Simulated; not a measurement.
A generator proposed this cell of SiCl.

Space group Pm-3m (No. 221). a = 3.402 Å, b = 3.402 Å, c = 3.402 Å, α = 90.00°, β = 90.00°, γ = 90.00°
```tsv
atom	site	symmetry	x	y	z
Si	1a	m-3m	0.0000	0.0000	0.0000
Cl	1b	m-3m	0.5000	0.5000	0.5000
```

The calculation used DFT PBE, scalar-relativistic, plane waves, PAW. Cutoff 420 eV; k points 6×6×6 on the computed 2-atom cell (Γ-centred); Gaussian smearing, width 0.10 eV; no spin polarisation.

The zero of energy is the elements' standard structures at the same level (Cl₂ as a molecule); no fitted shifts are applied.

Q: Estimate its pressure, forces and energy as it stands.

A: The pressure is 0.0 GPa (near zero), the largest force is 0.00 eV/Å (symmetry fixes the atoms), and the energy is +0.53 eV/atom against the elements. The shortest distance is 2.95 Å.

Q: Is it a good guess?

A: A good one: relaxing gains under 0.1 eV/atom (the start's value is from the coarse mesh, so the gain is rough) in 3 ionic steps and ends at +0.53 eV/atom on the finer mesh. The symmetry stays Pm-3m (No. 221). The end has the caesium chloride type. The volume per atom shrinks by 1.2 %, from 19.7 to 19.5 Å³. The shortest distance goes from 2.95 Å (Si–Cl) to 2.93 Å (Si–Cl). Conventional cell: a = 3.389 Å. Around Si lie 8 Cl at 2.93 Å and 6 Si at 3.39 Å; Cl has 8 Si at 2.93 Å and 6 Cl at 3.39 Å.

The last run used a 16×16×16 mesh for its 2-atom cell and Gaussian smearing of 0.10 eV. An odd number of electrons in the primitive cell allows no gap without spin; a larger cell or a magnetic state could open one. The cell is a metal run without spin; a magnetic state may lie lower. The relaxation can't lower the symmetry of the start, and the grade says only how near the guess is to its own end. Symmetry constrained the relaxation, so the result can be a saddle point. Another cell of SiCl relaxed alike, in P6_3/mmc, lies 221 meV/atom lower, so this cell isn't the stable form at this level.

Wall-clock times, where recorded: PBE single point (2 atoms), 1 s; PBE cell relaxation (2 runs, 2 to 4 atoms), 11 to 19 s each. They ran on one thread of Arm Neoverse V2. Launch command: `dft run input.yaml --threads 1 --pin off --max-ram 2560MiB --backend cpu --events-out ev --progress --plain --runs-dir out`. This isn't a like-for-like benchmark. The hosts were shared with other jobs. The program was a development build.
